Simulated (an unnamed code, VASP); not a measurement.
## Two plane-wave programs on PtS

```
Pt S
1.0
     3.57233    0.00000    0.00000
    -1.78617    3.09373    0.00000
     0.00000    0.00000    5.88573
Pt S
2 2
Cartesian
  0.0000 0.0000 0.0000
  0.0000 0.0000 2.9429
  0.0000 2.0625 4.4143
  1.7862 1.0312 1.4714
```

Alike in both runs: task single point; functional PBE; k mesh 6 × 6 × 4; occupations gaussian, width 0.1 eV; no spin polarisation.

|  | VASP | unnamed code |
| --- | --- | --- |
| version | VASP 6.6.1 | unnamed code |
| potentials or method | VASP PAW PBE potentials, release 64 (Pt, S) | scalar-relativistic, plane waves, PAW |
| plane-wave cutoff (eV) | 520 | 420 |
| valence electrons in the cell | 32 | 48 |

```tsv
	VASP	unnamed code	unnamed code less VASP
gap on the k mesh at the Fermi level (eV)	none	none	-
pressure (GPa)	4.3	4.5	+0.24
largest component of the traceless stress (GPa)	4.69	4.67	-0.017
```

A gap of «none» marks a metal or a gap that the smearing closes. The functional is the same, so the differences come from potentials, cutoffs and numerics. The two sets of potentials don't hold the same shells in valence.

Spin-orbit coupling is left out, which matters for the levels of Pt.

Run times:

- unnamed code: 2 s of wall time on 1 thread of an Arm Neoverse V1, started by `dft run input.yaml --threads 1 --pin off --max-ram 2048MiB --backend cpu --events-out ev --progress --plain --runs-dir out`.

Each time is that of a single run on a shared host, so it is rough. A run may also have computed things that aren't shown. The unnamed code was a development build. These times show the scale of the cost.
